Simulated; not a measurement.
## What a trial cell of Nb3P relaxes into

The calculation used DFT PBE, scalar-relativistic, plane waves, PAW.

Nb3P was placed on the Li3N structure type (P6/mmm, No. 191), with P in place of N, Nb in place of Li, at a guessed volume.

Input of the last, converged step (default PAW datasets):

```yaml
crystal:
  lattice:
    - [4.4980509548, 0.0, 0.0]
    - [-2.2490254774, 3.8954263944, 0.0]
    - [0.0, 0.0, 4.690324976]
  atoms:
    - { symbol: Nb, position: [0.0, 0.0, 0.5] }
    - { symbol: Nb, position: [0.3333333333, 0.6666666667, 0.0] }
    - { symbol: Nb, position: [0.6666666667, 0.3333333333, 0.0] }
    - { symbol: P, position: [0.0, 0.0, 0.0] }
basis:
  ecutwfc: 420
kpoints:
  mp_grid: { grid: [12, 12, 10] }
hamiltonian:
  xc: pbe
scf:
  occupations: { method: gaussian, width: 0.1 }
output:
  forces: true
  stress: true
  eigenvalues: true
relax:
  adjacent_minimum: "off"
  f_tol: 0.01
  max_steps: 80
  cell: { stress_tol: 0.05 }
```

Launched as:

```bash
dft run input.yaml --threads 1 --pin off --max-ram 2560MiB --backend cpu --events-out ev --progress --plain --runs-dir out
```

The run took 66 s on 1 thread of Arm Neoverse V1, on a shared host, peak memory 0.47 GiB.

End of the output:

```
SCF converged after 8 iterations
Free energy (F): -14410.788931 eV
Harris-Foulkes:  -14410.788931 eV  (|F-HF|=3.64e-12)
Internal energy: -14410.765872 eV  (E = F + TS)
E sigma→0 (E₀):  -14410.777402 eV
Entropy (-TS):   -0.023059 eV (-5.765 meV/atom)
Fermi energy:    13.165788 eV
--- Per-component energies (eV) ---
  E_band       = -373.536474
  E_kinetic    = 1256.137722
  E_local      = -3033.330187  (includes V_loc(G=0)·N_el)
  E_nonlocal   = 395.884516
  E_hartree    = 1018.261535
  E_xc         = -586.745534
  E_vxc        = -697.867425  (∫ρ·V_xc dr)
  E_paw        = -9790.561669  (= ΣΔE_a)
  E_vpaw       = -330.884195  (= ΣTr[D̂ρ^β])
  E_aug_tail   = 0.000024  (compensation charges beyond the density's cutoff)
  E_ewald      = -3670.412278
  E_smearing   = -0.023059  (= −TS)
  E_closure    = 0.000000  (closes the sum)
  Σ components = -14410.788931   (vs F -14410.788931, Δ=0.00e0)
--- Forces (eV/Å), atoms counted from 1 ---
  atom   1  Nb     0.00000000     0.00000000     0.00000000
  atom   2  Nb     0.00000000     0.00000000     0.00000000
  atom   3  Nb     0.00000000     0.00000000     0.00000000
  atom   4  P      0.00000000     0.00000000     0.00000000
  max |Σ_I F_I| component: 2.78e-17 eV/Å
--- Stress (GPa, compression-positive) ---
       -0.000803       0.000000       0.000000
        0.000000      -0.000803       0.000000
        0.000000       0.000000      -0.001776
  P = ⅓ Tr σ = -0.0011 GPa (-0.011 kbar)
--- Relaxed structure (3 steps of the walk, 3 accepted, 1 SCFs on fresh bases) ---
  F+E_penalty+E_count = -14410.78893113 eV   max|allowed force component| = 1.480e-16 eV/Å   (the final SCF, on the basis selected at the relaxed cell)
  cell:  # Å, volume = 82.4277 Å³
    - [4.503124, 0.000000, 0.000000]
    - [-2.251562, 3.899820, 0.000000]
    - [0.000000, 0.000000, 4.693696]
  atoms:
    - { symbol: Nb, position: [0.000000, 0.000000, 0.500000] }
    - { symbol: Nb, position: [0.333333, 0.666667, 0.000000] }
    - { symbol: Nb, position: [0.666667, 0.333333, 0.000000] }
    - { symbol: P, position: [0.000000, 0.000000, 0.000000] }
```

Absolute energies hang on the potentials; compare differences alone.

The result has space group P6/mmm (No. 191). Nb on Wyckoff site b (1 atom of the primitive cell) is coordinated by 2 P at 2.35 Å; Nb on Wyckoff site c (2 atoms of the primitive cell) has 3 Nb at 2.60 Å and 3 P at 2.60 Å; P is coordinated by 2 Nb at 2.35 Å and 6 Nb at 2.60 Å.

Against the elements it lies at 0.44 eV/atom. Formation energies are uncorrected and refer to the elements' standard structures at the same level.

For metals, differences of a few meV/atom aren't resolved.

A structure relaxed within its symmetry needn't be a true minimum.